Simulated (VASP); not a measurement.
KH, 2 atoms in the cell. Symmetry: R-3m, No. 166, trigonal system. The conventional cell has a = 4.758 Å, b = 4.758 Å, c = 5.739 Å, α = 90.00°, β = 90.00°, γ = 120.00°. Around K (site symmetry -3m) lie 8 H at 2.87 to 2.91 Å. H (site symmetry -3m) is surrounded by 8 K at 2.87 to 2.91 Å. The cell was built by a generator and needn't be a form met in nature. The cell isn't the ideal one: shear_111 strain -1.5%.

| Quantity | Value |
| --- | --- |
| Program | VASP 6.6.1 |
| Task | single point |
| Functional | PBE |
| Potentials or basis | VASP PAW PBE potentials, release 64 (K_sv, H) |
| Cutoff | 520 eV |
| k mesh | 8 × 8 × 8 |
| Occupations | fermi-dirac, width 0.02 eV |
| Spin | no spin polarisation |
| Dipole correction | no |
| Further INCAR settings | ALGO = Fast; EDIFF = 1e-06; NBANDS = 12 |

Potentials or basis: VASP PAW PBE potentials, release 64 (K_sv, H).

The run is started by

```bash
$ cat potpaw_PBE.64/K_sv/POTCAR potpaw_PBE.64/H/POTCAR > POTCAR
$ mpirun -np 1 vasp_std > vasp.out
```

Hardware: 1 thread of AMD EPYC 9R45 96-Core Processor (Zen 5) (shared host).

Q: Estimate the wall time of this run.

A: Run time: 22 s on 1 thread of AMD EPYC 9R45 96-Core Processor (Zen 5), on a shared host, peak memory 0.14 GiB. Counts: scf iterations 16, k points 65.
